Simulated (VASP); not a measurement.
# Ru (Cmce) in VASP: notebook

Runs on Ru. Level: r2SCAN. Tasks: single point.

Program: VASP 6.6.1. These are calculated values, not measurements. Logs are shortened: lines on timing, memory, paths and dates and some standing lists are left out, and cuts for length are marked.

## Step 1: The structure

The structure is orthorhombic, space group Cmce (No. 64). The conventional cell has a = 3.000 Å, b = 9.518 Å, c = 3.970 Å, α = 90.00°, β = 90.00°, γ = 90.00°. Around Ru (site symmetry m) lie 3 Ru at 1.97 to 2.00 Å.

The cell was built by a generator and needn't be a form met in nature.

## Step 2: Single point, r2SCAN

The input, POSCAR:

```
Ru
1.0
    1.5001501721     -4.7587845338      0.0000000000
    1.5001501721      4.7587845338      0.0000000000
    0.0000000000      0.0000000000      3.9701859539
Ru
4
Direct
    0.0980000000      0.9020000000      0.9100000000
    0.5980000000      0.4020000000      0.5900000000
    0.9020000000      0.0980000000      0.0900000000
    0.4020000000      0.5980000000      0.4100000000
```

The input, INCAR.step1:

```
ALGO = Normal
EDIFF = 1E-4
ENCUT = 520
GGA = PE
ISMEAR = 0
LASPH = True
LCHARG = False
LREAL = False
LWAVE = True
NBANDS = 36
NELM = 100
PREC = Accurate
SIGMA = 0.1
```

The input, INCAR.step2:

```
ALGO = Normal
EDIFF = 1E-7
ENCUT = 520
ISIF = 2
ISMEAR = 0
ISTART = 1
LASPH = True
LCHARG = False
LMIXTAU = True
LREAL = False
LWAVE = False
METAGGA = R2SCAN
NBANDS = 36
NELM = 100
PREC = Accurate
SIGMA = 0.1
```

The input, KPOINTS:

```
k-points
0
Gamma
  6 6 4
```

Potentials or basis: VASP PAW PBE potentials, release 64 (Ru_pv).

Started as:

```console
$ cat potpaw_PBE.64/Ru_pv/POTCAR > POTCAR
$ cp INCAR.step1 INCAR
$ mpirun -np 1 vasp_std > vasp.out
$ cp INCAR.step2 INCAR
$ mpirun -np 1 vasp_std > vasp.out
```

OUTCAR:

```text
EDIFF = 1E-7
   ENCUT = 520
   ISIF = 2
   ISMEAR = 0
   ISTART = 1
   LASPH = True
   LREAL = False
   METAGGA = R2SCAN
   NELM = 100
   PREC = Accurate

 ion  position               nearest neighbor table
   1  0.098  0.902  0.910-   2 1.97   2 1.97   3 2.00   2 3.09   2 3.09   4 3.11   4 3.11   4 3.11
                             4 3.11   3 3.34   3 3.34
   2  0.598  0.402  0.590-   1 1.97   1 1.97   4 2.00   1 3.09   1 3.09   3 3.11   3 3.11   3 3.11
                             3 3.11   4 3.34   4 3.34
   3  0.902  0.098  0.090-   4 1.97   4 1.97   1 2.00   4 3.09   4 3.09   2 3.11   2 3.11   2 3.11
                             2 3.11   1 3.34   1 3.34
   4  0.402  0.598  0.410-   3 1.97   3 1.97   2 2.00   3 3.09   3 3.09   1 3.11   1 3.11   1 3.11
                             1 3.11   2 3.34   2 3.34

  LATTYP: Found a base centered orthorhombic cell.
 ALAT       =     3.0003003442
 B/A-ratio  =     3.1722054380
 C/A-ratio  =     1.3232628399

  Lattice vectors:

 A1 = (   1.5001501721,  -4.7587845338,   0.0000000000)
 A2 = (   1.5001501721,   4.7587845338,   0.0000000000)
 A3 = (   0.0000000000,   0.0000000000,   3.9701859539)

Analysis of symmetry for initial positions (statically):
=====================================================================
 Subroutine PRICEL returns:
 Original cell was already a primitive cell.

 Routine SETGRP: Setting up the symmetry group for a
 base centered orthorhombic supercell.

 Subroutine GETGRP returns: Found  8 space group operations
 (whereof  4 operations were pure point group operations)
 out of a pool of  8 trial point group operations.

The static configuration has the point symmetry C_2h.
 The point group associated with its full space group is D_2h.

Analysis of symmetry for dynamics (positions and initial velocities):
=====================================================================
 Subroutine PRICEL returns:
 Original cell was already a primitive cell.

 Routine SETGRP: Setting up the symmetry group for a
 base centered orthorhombic supercell.

 Subroutine GETGRP returns: Found  8 space group operations
 (whereof  4 operations were pure point group operations)
 out of a pool of  8 trial point group operations.

The dynamic configuration has the point symmetry C_2h.
 The point group associated with its full space group is D_2h.

 Subroutine INISYM returns: Found  8 space group operations
 (whereof  4 operations are pure point group operations),
[... 99 lines left out ...]
   NELM   =    100;   NELMIN=  2; NELMDL=  0     # of ELM steps
   EDIFF  = 0.1E-06   stopping-criterion for ELM
   LREAL  =      F    real-space projection
   EDIFFG = 0.1E-05   stopping-criterion for IOM
   NSW    =      0    number of steps for IOM
   IBRION =     -1    ionic relax: 0-MD 1-quasi-New 2-CG
   NFREE  =      0    steps in history (QN), initial steepest desc. (CG)
   ISIF   =      2    stress and relaxation
   ISYM   =      2    0-nonsym 1-usesym 2-fastsym
   POTIM  = 0.5000    time-step for ionic-motion
   TEBEG  =    0.0;   TEEND  =   0.0 temperature during run
   PSTRESS=    0.0 pullay stress
   NELECT =      56.0000    total number of electrons
   NUPDOWN=      -1.0000    fix difference up-down
   EMIN   =  10.00;   EMAX   =-10.00  energy-range for DOS
   EFERMI =   0.00;   METHOD = LEGACY
   ISMEAR =     0;   SIGMA  =   0.10  broadening in eV -4-tet -1-fermi 0-gaus
   EFERMI_NEDOS =   21; number of points for ismear=-14 and -15
   IALGO  =     38    algorithm
   IMIX   =      4    mixing-type and parameters
     AMIX     =   0.40;   BMIX     =  1.00
     AMIX_MAG =   1.60;   BMIX_MAG =  1.00
  volume/ion in A,a.u.               =      14.17        95.63
  Fermi-wavevector in a.u.,A,eV,Ry     =   1.630473  3.081147 36.170306  2.658442
  Thomas-Fermi vector in A             =   2.722768
   LORBIT       =      0    0 simple, 1 ext, 2 COOP (PROOUT), +10 PAW based schemes
   METAGGA = R2SCAN    functional components
   LHFCALC =     F    Hartree Fock is set to
   AEXX    =    0.0000 exact exchange contribution
   IVDW    =     0    specifies the selected vdW correction
   LEPSILON=     F    determine dielectric tensor
   LRPA    =     F    only Hartree local field effects (RPA)
 non-spin polarized calculation
 Gauss-broadening in eV      SIGMA  =   0.10
  energy-cutoff  :      520.00
  volume of cell :       56.69
 maximum number of plane-waves:      1548
 NGX is ok and might be reduce to    40
   NGX = 19   NGY = 19   NGZ = 15

 number of electron      56.0000007 magnetization

 Free energy of the ion-electron system (eV)
  ---------------------------------------------------
  ext. energy  EPLUGINS =         0.00000000
  ---------------------------------------------------
  free energy    TOTEN  =       -84.81194212 eV

  energy without entropy =      -84.80603143  energy(sigma->0) =      -84.80898678

 E-fermi :  13.1073     XC(G=0): -14.4439

 val. band max:       13.0112521693   @ k =   0.0000   0.0000   0.0000
 cond. band min:      13.1362787774   @ k =   0.5000   0.5000   0.5000
 fundamental gap:      0.1250266081
 Fermi energy:        13.1073227431

 k-point     1 :       0.0000    0.0000    0.0000
  band No.  band energies     occupation
      1     -35.1915      2.00000
      2     -35.0016      2.00000
      3     -34.5800      2.00000
      4     -34.0070      2.00000
      5     -33.7615      2.00000
      6     -33.2882      2.00000
[... 925 lines left out ...]
     35      17.3172      0.00000
     36      18.4023      0.00000

 [... further k-points ...]

------------------------ aborting loop because EDIFF is reached ----------------------------------------

  FORCE on cell =-STRESS in cart. coord.  units (eV):
  Direction    XX          YY          ZZ          XY          YZ          ZX
  --------------------------------------------------------------------------------------
  -------------------------------------------------------------------------------------
  Total       73.8018264     43.1511768     57.1409105      0.0000000     -0.0000000      0.0000000
  in kB     2085.9604508   1219.6398478   1615.0505375      0.0000000     -0.0000000      0.0000000
  external PRESSURE =    1640.2169454 kB  Pullay stress =       0.0000000 kB

 VOLUME and BASIS-vectors are now :
 -----------------------------------------------------------------------------
  energy-cutoff  :      520.00
  volume of cell :       56.69
      direct lattice vectors                 reciprocal lattice vectors
     1.500150172 -4.758784534  0.000000000     0.333299965 -0.105068846  0.000000000
     1.500150172  4.758784534  0.000000000     0.333299965  0.105068846  0.000000000
     0.000000000  0.000000000  3.970185954     0.000000000  0.000000000  0.251877371

 POSITION                                       TOTAL-FORCE (eV/Angst)
 -----------------------------------------------------------------------------------
      1.50015      3.82606      3.61287         0.000000    -13.000211     14.409057
      1.50015     -0.93272      2.34241         0.000000    -13.000211    -14.409057
      1.50015     -3.82606      0.35732         0.000000     13.000211    -14.409057
      1.50015      0.93272      1.62778         0.000000     13.000211     14.409057
 -----------------------------------------------------------------------------------
    total drift:                                0.000000      0.000000      0.000000

  FREE ENERGIE OF THE ION-ELECTRON SYSTEM (eV)
  ---------------------------------------------------
  free  energy   TOTEN  =       -84.8119421243 eV

  energy  without entropy=      -84.8060314340  energy(sigma->0) =      -84.80898678
```

OUTCAR.step1:

```text
EDIFF = 1E-4
   ENCUT = 520
   GGA = PE
   ISMEAR = 0
[... 1174 lines left out ...]
      1.50015      3.82606      3.61287         0.000000    -13.090110     14.523163
      1.50015     -0.93272      2.34241         0.000000    -13.090110    -14.523163
      1.50015     -3.82606      0.35732         0.000000     13.090110    -14.523163
      1.50015      0.93272      1.62778         0.000000     13.090110     14.523163
 -----------------------------------------------------------------------------------
    total drift:                                0.000000      0.000000      0.000000

  FREE ENERGIE OF THE ION-ELECTRON SYSTEM (eV)
  ---------------------------------------------------
  free  energy   TOTEN  =       -19.6515539504 eV

  energy  without entropy=      -19.6444800206  energy(sigma->0) =      -19.64801699
```

It took 3.7 min on 1 thread of Intel Xeon Platinum 8488C (Sapphire Rapids), shared host; peak memory 0.25 GiB.

Results:

```
Free energy            : -84.8119 eV
Pressure               : 164.0 GPa
Largest force          : 19.407 eV/Å
Band gap on the k mesh : none (metal or under the smearing width)
```

Forces on the atoms (eV/Å):
```
Ru    0.000 -13.000  14.409
Ru    0.000 -13.000 -14.409
Ru    0.000  13.000 -14.409
Ru    0.000  13.000  14.409
```

Caveat: the k mesh is coarse (spacing up to 0.40 Å⁻¹), so the values aren't converged; the pressure on the cell as given is tens of GPa; the PAW data sets were made with another functional, which shifts forces and pressure a little.

## Step 3: Single point, r2SCAN

This run uses another cell than the first one, of 14.52 Å³/atom, 1.025 times its volume.

The input, POSCAR:

```
Ru
1.0
    1.3648532717     -4.5944344264      0.0000000000
    1.3648532717      4.5944344264      0.0000000000
    0.0000000000      0.0000000000      4.6317945599
Ru
4
Direct
    0.1262356439      0.8737643561      0.9790188867
    0.6262356439      0.3737643561      0.5209811133
    0.8737643561      0.1262356439      0.0209811133
    0.3737643561      0.6262356439      0.4790188867
```

INCAR.step1 is that of step 2.

Edit INCAR.step2 of step 2 so:

```diff
@@ -1,3 +1,3 @@
 ALGO = Normal
-EDIFF = 1E-7
+EDIFF = 1E-6
 ENCUT = 520
```

KPOINTS is that of step 2.

Potentials or basis: VASP PAW PBE potentials, release 64 (Ru_pv).

Started as:

```console
$ cat potpaw_PBE.64/Ru_pv/POTCAR > POTCAR
$ cp INCAR.step1 INCAR
$ mpirun -np 1 vasp_std > vasp.out
$ cp INCAR.step2 INCAR
$ mpirun -np 1 vasp_std > vasp.out
```

Run time: 2.8 min. Hardware: 1 thread of Intel Xeon Platinum 8488C (Sapphire Rapids), shared host; peak memory 0.24 GiB.

The run converged. Its results:

| Item | Value |
| --- | --- |
| Free energy | -99.2855 eV |
| Pressure | 1.5 GPa |
| Largest force | 0.109 eV/Å |
| Band gap on the k mesh | none (metal or under the smearing width) |

Forces on the atoms (eV/Å):
```
Ru   0.000 -0.087  0.066
Ru   0.000 -0.087 -0.066
Ru   0.000  0.087 -0.066
Ru   0.000  0.087  0.066
```

Stress tensor (GPa, compression positive):
```
1.19 0.00 0.00
0.00 1.71 0.00
0.00 0.00 1.53
```

Levels at points of the mesh, in eV from the Fermi level:
```tsv
k point	band 25	band 26	band 27	band 28	band 29	band 30	band 31	band 32
(0.00, 0.00, 0.00)	-1.00	-1.00	-0.20	-0.18	-0.08	0.55	0.59	1.16
(0.50, 0.00, 0.00)	-1.16	-1.16	-0.56	-0.56	0.44	0.44	1.86	1.86
(0.50, 0.50, 0.00)	-1.90	-1.85	-1.29	-1.00	0.67	1.08	1.65	1.79
(0.00, 0.00, 0.50)	-1.04	-1.04	-1.04	-1.04	-0.39	-0.39	0.49	0.49
(0.50, 0.00, 0.50)	-0.14	-0.14	0.78	0.78	1.67	1.67	1.89	1.89
(0.50, 0.50, 0.50)	-1.58	-1.58	-1.23	-1.23	-0.04	-0.04	0.41	0.41
```

Caveat: the k mesh is coarse (spacing up to 0.40 Å⁻¹), so the values aren't converged; the PAW data sets were made with another functional, which shifts forces and pressure a little.
